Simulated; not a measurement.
# Y started on a K site in cubic perovskite KTaO3, 40 atoms, charge +2

All numbers come from an electronic-structure code (PAW, plane waves, no spin–orbit coupling) at the single k point (¼, ¼, ¼) without its symmetry partners. The atoms were relaxed with PBEsol in a fixed cell; other functionals are single points on those atoms unless said otherwise. The valence top and gap of the host come from its small cell on a dense mesh, with the band extrema sought between the mesh points, lined up by the mean potential, PBEsol gap 2.13 eV, HSE06 gap 3.59 eV, r²SCAN gap 2.63 eV. The charge correction uses an assumed dielectric constant of 200.

Cell: a = 7.971 Å, b = 7.971 Å, c = 7.971 Å, α = 90.00°, β = 90.00°, γ = 90.00°.

Nearest atoms after relaxation, from the placed atom (for vacancies from the middle of the vacant sites): O at 2.39 Å, O at 2.41 Å, O at 2.45 Å, O at 2.46 Å, O at 2.53 Å, O at 2.63 Å, O at 2.69 Å, O at 2.79 Å.

Chemical potentials μ are those of reference phases of the elements at zero temperature by the same functional (the usual solids, diamond for C, grey Sn, and the molecules H2, N2, O2, F2, Cl2, Br2 and S8).

| functional | E(defect) − E(host) − Σ nμ + q·E_VBM (eV) | monopole (eV) | alignment (eV) | formation energy at E_F = VBM (eV) | moment (μB) | wall time, shared host |
| --- | --- | --- | --- | --- | --- | --- |
| PBEsol | -7.25 | 0.05 | 0.98 | -6.22 | 0 (no spin) | 45 s on 7 threads of Neoverse-V2 (relaxation) |
| HSE06 | -9.72 | 0.05 | 1.00 | -8.67 | 0 (no spin) | 75 s on 7 threads of Neoverse-V2 |
| r²SCAN | -8.06 | 0.05 | 1.00 | -7.01 | 0 (no spin) | 14 s on 7 threads of Neoverse-V2 |

Q: How does the monopole term follow by hand for this cubic cell?

A: q²·α·e²/(4πε₀)/(2εL) with the Madelung constant α = 2.837 and e²/4πε₀ = 14.40 eV·Å: 4 × 2.837 × 14.40 / (2 × 200 × 7.971) = 0.05 eV.

All elements are taken at their own reference at once; growth conditions shift these energies, within the limits that competing phases set.

The ideal cubic host may itself distort, and that gain is in these energies.

One k point and a cell of this size can leave errors of several tenths of an eV in such numbers.
